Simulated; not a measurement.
## Levels of theory for Ga3BiN2 (ordering on zincblende)

All numbers come from an electronic-structure code. The calculation is non-magnetic, and the structure need not be a phase that has been made.

Ga3BiN2, ordered on the zincblende lattice (Imm2) with 6 atoms a cell (no longer in that coordination), relaxed with r2SCAN. It is orthorhombic, Imm2 (No. 44); conventional cell a = 3.220 Å, b = 11.859 Å, c = 5.132 Å, 16.33 Å³ an atom. N is surrounded by 4 Ga at 1.92–2.27 Å; Ga is surrounded by 3 N at 1.92–1.94 Å and 1 Bi at 2.84 Å; Bi is surrounded by 6 Ga at 2.84–3.12 Å and 2 Bi at 3.22 Å; Ga is surrounded by 2 N at 2.27 Å and 4 Bi at 2.94–3.12 Å.

```xyz
6
Lattice="-1.6102 5.9294 2.5659 1.6102 -5.9294 2.5659 1.6102 5.9294 -2.5659" Properties=species:S:1:pos:R:3 pbc="T T T"
N     0.0000    3.6753   -0.0695
Ga    1.6102    3.4418    0.9816
N     0.0000    8.1836   -0.0695
Ga    0.0000    2.4876    3.5475
Bi    0.0000    0.0000   -0.2155
Ga    1.6102    0.0000    2.2400
```

Relaxed lattice by functional, symmetry kept:
```
functional  k mesh  a (Å)   b (Å)  c (Å)  volume (Å³/atom)
       PBE   8×8×8  3.256  12.035  5.203             16.99
    r2SCAN   8×8×8  3.220  11.859  5.132             16.33
```

On this one geometry the levels give:

| level | k mesh | gap (eV) | kind | edges | least direct gap (eV) |
| --- | --- | --- | --- | --- | --- |
| PBE | 10×10×10 | none (overlap 2.51) | – | – | – |
| PBE+SOC | 10×10×10 | none (overlap 2.49) | – | – | – |
| r2SCAN | 10×10×10 | none (overlap 2.74) | – | – | – |

All runs use a smearing of 0.02 eV.
Wave cutoffs: 420 eV, 500 eV (r2SCAN).
Points off the special ones are mesh points or PBE's searched band edges, reused at the other levels.

With r2SCAN the bands overlap by 2.74 eV (counted from 1, band 32 peaks at W–S (0.90 of the way from W) and band 33 bottoms out at X–F₀ (0.60 of the way from X)): no gap. With PBE+SOC the bands overlap by 2.49 eV (counted from 1, band 64 peaks at k = (0, -1/2, 0.400) and band 65 bottoms out at k = (0.300, -0.300, -0.400)): no gap.

No level opens a gap, but no hybrid is among them, and semilocal functionals can close a real gap.

Only the levels marked +SOC include spin-orbit coupling.

Where bands overlap the cell is a metal at that level, and these k meshes limit energies, forces and stress.

Coordinates of k points refer to the reciprocal vectors of the primitive cell of the runs.

Run times: 5 timed runs behind this (inputs of 6 atoms) needed 23 s to 3.7 min of wall time each (median 53 s), on 2 threads of AMD EPYC 7R13 (Zen 3), plus one NVIDIA H100 GPU for one of the runs. Among them: PBE band structure, 30 s on 2 threads; r2SCAN single point, 53 s on 2 threads; r2SCAN relaxation, 2.9 min on 2 threads; PBE relaxation, 3.7 min on 2 threads. Launch command of the longest: `dft run input.yaml --threads 2 --pin off --max-ram 20275MiB --backend cpu --events-out ev --progress --plain --runs-dir out`. This isn't a like-for-like benchmark. The hosts were shared with other jobs. The program was a development build.
